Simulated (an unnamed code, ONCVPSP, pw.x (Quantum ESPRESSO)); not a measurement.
chlorine (Cl): does the ONCV potential hold in the solid?

| Item | Value |
| --- | --- |
| Element | chlorine |
| Generator | ONCVPSP 4.0.1.1 (patched build) |
| Type | optimised norm-conserving Vanderbilt (ONCV) |
| Functional | PBEsol |
| Relativity | scalar-relativistic |
| Frozen core | [Ne] |
| Valence charge | 7 |
| Reference configuration | 3s2 3p5 |
| Partial waves | 3s: rc 1.10 bohr, ncon 3, nbas 7, qcut 5.2 1/bohr, 1 projector; 3p: rc 1.50 bohr, ncon 3, nbas 7, qcut 6.4 1/bohr, 3 projectors, debl 3.4 Ha; d scattering state at 0.44 Ha: rc 1.35 bohr, ncon 4, nbas 7, qcut 6.9 1/bohr, 2 projectors, debl 1.6 Ha |
| Local potential | polynomial inside 1.10 bohr (lpopt 5, dvloc0 0 Ha) |
| Core correction | none |

Atomic tests: cutoffs needed: 18 Ha and 58 Ha (the cutoffs (Ha) at which the residual kinetic energy of the hardest occupied pseudo-wave falls to 1 and 0.1 mHa per electron); ghost test: no bound ghost flagged; GHOST(+) flagged for s at 73.6 eV; largest excitation error: +79 meV (all-electron minus pseudo) for 3s2 3p2, out of 4 test configurations.

Crystal test: fcc Cl in pw.x 7.5, no spin, 13³ k-points, Fermi–Dirac smearing 0.01 Ry, cutoffs 135/540 Ry. The lattice is a test structure that the element need not adopt, and mesh and smearing are coarse.

pw.x input:

```
&control
  calculation='scf', prefix='x', pseudo_dir='./', outdir='./tmp', tstress=.true., disk_io='low'
/
&system
  ibrav=0, nat=1, ntyp=1, ecutwfc=135, ecutrho=540, nbnd=11,
  occupations='smearing', smearing='fd', degauss=0.01
/
&electrons
  conv_thr=1e-09, mixing_beta=0.4, electron_maxstep=70
/
ATOMIC_SPECIES
Cl 1.0 Cl.UPF
CELL_PARAMETERS angstrom
  0.00000000 2.12900054 2.12900054
  2.12900054 0.00000000 2.12900054
  2.12900054 2.12900054 0.00000000
ATOMIC_POSITIONS crystal
Cl 0.0000 0.0000 0.0000
K_POINTS automatic
13 13 13 0 0 0
```

```bash
pw.x < Cl.scf.in > Cl.scf.out
```

**Question.** How does the run end?

**Answer.** It converges; the pressure is -0.16 GPa against -0.05 GPa from all-electron LAPW.  The log shows:

```
Message from routine setup:
     using ibrav=0 with symmetry is DISCOURAGED, use correct ibrav instead
     lattice parameter (alat)  =       5.6897  a.u.
     unit-cell volume          =     130.2429 (a.u.)^3
     number of electrons       =         7.00
     number of Kohn-Sham states=           11
     kinetic-energy cutoff     =     135.0000  Ry
     charge density cutoff     =     540.0000  Ry
     scf convergence threshold =      1.0E-09
     Exchange-correlation= PBESOL
     number of k points=    84  Fermi-Dirac smearing, width (Ry)=  0.0100
     iteration #  1     ecut=   135.00 Ry     beta= 0.40
     total energy              =     -29.89055323 Ry
     estimated scf accuracy    <       0.00040795 Ry
     iteration #  2     ecut=   135.00 Ry     beta= 0.40
     total energy              =     -29.89056584 Ry
     estimated scf accuracy    <       0.00007049 Ry
     iteration #  3     ecut=   135.00 Ry     beta= 0.40
     total energy              =     -29.89057719 Ry
     estimated scf accuracy    <       0.00000244 Ry
     iteration #  4     ecut=   135.00 Ry     beta= 0.40
     total energy              =     -29.89057743 Ry
     estimated scf accuracy    <       0.00000001 Ry
     iteration #  5     ecut=   135.00 Ry     beta= 0.40
     the Fermi energy is     4.3835 ev
!    total energy              =     -29.89057744 Ry
     estimated scf accuracy    <          1.5E-10 Ry
     smearing contrib. (-TS)   =      -0.00677346 Ry
     The total energy is F=E-TS. E is the sum of the following terms:
     one-electron contribution =       0.57312709 Ry
     hartree contribution      =       3.08791026 Ry
     xc contribution           =      -5.62469302 Ry
     ewald contribution        =     -27.92014832 Ry
     convergence has been achieved in   5 iterations
          total   stress  (Ry/bohr**3)                   (kbar)     P=       -1.60
```

One of the runs behind this, made with ONCVPSP, took 4.2 s of wall time on one thread of Arm Neoverse N1. Command: `oncvpsp.x < Cl.dat > Cl.out`. The machine was shared, so the time is rough.
